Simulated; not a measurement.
Energy, volume and coordination in Al₅P₂

Computed with DFT PBE, scalar-relativistic, plane waves, PAW. All cells share a 420 eV cutoff and Γ-centred k meshes spaced about 0.3 Å⁻¹ or finer (0.25 for metals, 2π included). No spin polarisation.

Temperature and zero-point effects are left out. Rows are sorted by volume; energies count from the lowest form computed. Coordination counts Al atoms around P (those within 1.25 times the shortest such distance or 1.15 times the sum of covalent radii, 1.27 where that leaves under three). The table shows 5 of 6 forms computed.

```csv
row,form,source,atoms,coordination,V (Å³/atom),gap on mesh (eV),ΔE (meV/atom)
1,C2/c,invented,14,P 6,17.4,0,116
2,R-3m,invented,7,P 6,18.0,0,?
3,P-3m1,invented,7,P 6,19.0,0,79
4,C2,invented,7,P 4,19.6,0,29
5,P-4m2,invented,7,P 4,20.7,0,0
```

The cell of row 2:

```
CELL_PARAMETERS angstrom
1.75413 1.01275 11.80727
-1.75413 1.01275 11.80727
0.00000 -2.02549 11.80727
ATOMIC_POSITIONS crystal
Al 0.22286 0.22286 0.22286
Al 0.77714 0.77714 0.77714
Al 0.30458 0.30458 0.30458
Al 0.69542 0.69542 0.69542
Al 0.50000 0.50000 0.50000
P 0.06925 0.06925 0.06925
P 0.93075 0.93075 0.93075
```

Question: How far above the lowest form does the open row lie?

Answer: 45 meV/atom, which puts it above row 4 and below row 3. Counting Al atoms around P, row 2 has P 6 and the lowest form (row 5) has P 4.

An observed structure of this formula, if there is one, may be missing.

For metals, differences of a few meV/atom aren't resolved. In P-4m2, C2, R-3m, P-3m1 an odd number of electrons in the primitive cell allows no gap without spin; a larger cell or a magnetic state could open one. Cells relaxed within their symmetry can be saddle points. Some candidate types were left out of the draw beforehand, so a known form may be missing.

The two forms with four Al atoms around P lie lowest, and the three with six lie higher. This fits the preference of phosphorus for directional, sp³-like bonds to aluminium, as in zinc-blende AlP. The open packing this requires probably explains the larger volumes of these two forms. Energy does not simply fall with volume, however: R-3m is denser than P-3m1 yet lies lower, so the phosphorus count alone does not fix the order. In R-3m, phosphorus sits in trigonal prisms between close-packed aluminium layers, which suggests that metallic Al–Al bonding offsets part of the cost of giving up fourfold coordination.

Aluminium is well in excess of what phosphide formation needs, and the leftover valence electrons probably occupy Al–Al bonding and metallic states. Compression would favour R-3m over P-4m2, but P-3m1 is both bulkier and higher in energy than R-3m, so moderate pressure should not reverse that pair. The ranking does not show whether any of these forms survives against separation into AlP and aluminium metal.

Time and hardware: 13 of the runs behind this (1 unconverged or failed) lasted 8 s to 2.9 min of wall time each (median 35 s), on 1 to 3 threads of Intel Xeon 6975P-C (Granite Rapids). Among them: PBE cell relaxation (11 runs, 7 to 14 atoms), 8 s to 2.9 min each on one thread; PBE phonon run, 2.2 min on 3 threads. Launch command of the longest: `dft run input.yaml --threads 1 --pin off --max-ram 2560MiB --backend cpu --events-out ev --progress --plain --runs-dir out`. The times give a sense of scale, and aren't a controlled comparison. The hosts were shared, so the times are rough. The program was a development build.
